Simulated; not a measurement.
The system is GaF.

```xyz
2
Lattice="2.8877 0.0000 0.0000 0.0000 2.8877 0.0000 0.0000 0.0000 3.9161" Properties=species:S:1:pos:R:3 pbc="T T T"
Ga    0.0000    0.0000    0.0000
F     1.4438    1.4438    1.9581
```

The cell was built by a generator and needn't be a form met in nature.

| Quantity | Value |
| --- | --- |
| Program | unnamed code |
| Task | relaxation of cell and atoms |
| Functional | RPBE |
| Dispersion | D3(BJ) |
| Potentials or basis | built-in PAW |
| Cutoff | 420 eV (not typed: the program's choice for these potentials) |
| k mesh | 9 × 9 × 7 |
| Occupations | fermi-dirac, width 0.05 eV |
| Spin | no spin polarisation |

At the start: volume 16.33 Å³/atom.

**Question.** Where does the relaxation end?

**Answer.** It ends after 14 steps and the volume is 13.89 Å³/atom (-14.9 %); space group Pm-3m (No. 221, to 0.05 Å).

Step by step:
```tsv
step	energy change (eV)	largest force (eV/Å)	volume (Å³)
1	0.0000	0.0000	32.65
2	-0.1437	0.0000	30.67
3	-0.2459	0.0000	28.66
4	-0.2906	0.0000	26.99
5	-0.3034	0.0000	27.33
6	-0.3123	0.0000	27.85
7	-0.3128	0.0000	27.83
8	-0.3130	0.0000	27.74
9	-0.3133	0.0000	27.74
10	-0.3143	0.0000	27.75
11	-0.3142	0.0000	27.78
12	-0.3146	0.0000	27.78
13	-0.3146	0.0000	27.79
14	-0.3146	0.0000	27.79
```

Final structure:
```
CELL_PARAMETERS angstrom
3.03361 0.00000 0.00000
0.00000 3.03361 0.00000
0.00000 0.00000 3.01944
ATOMIC_POSITIONS crystal
Ga 0.00000 0.00000 0.00000
F 0.50000 0.50000 0.50000
```

Caveat: the plane-wave basis is chosen anew once the cell has moved, so the energies of steps on either side of that aren't comparable; the pressure holds a Pulay correction of +0.5 GPa for the finite cutoff; the PAW data sets come from PBE, with cores solved anew for the run's functional, which leaves a small shift of forces and pressure.

Run time: the RPBE+D3(BJ) cell relaxation behind this (2 atoms in its input) needed 13 s of wall time on 2 threads of Arm Neoverse V2, with a peak memory of 0.31 GiB. The command was `dft run input.yaml --threads 2 --pin off --max-ram 5632MiB --backend cpu --events-out ev --progress --plain --runs-dir out`. The host was shared, and the program was a development build.
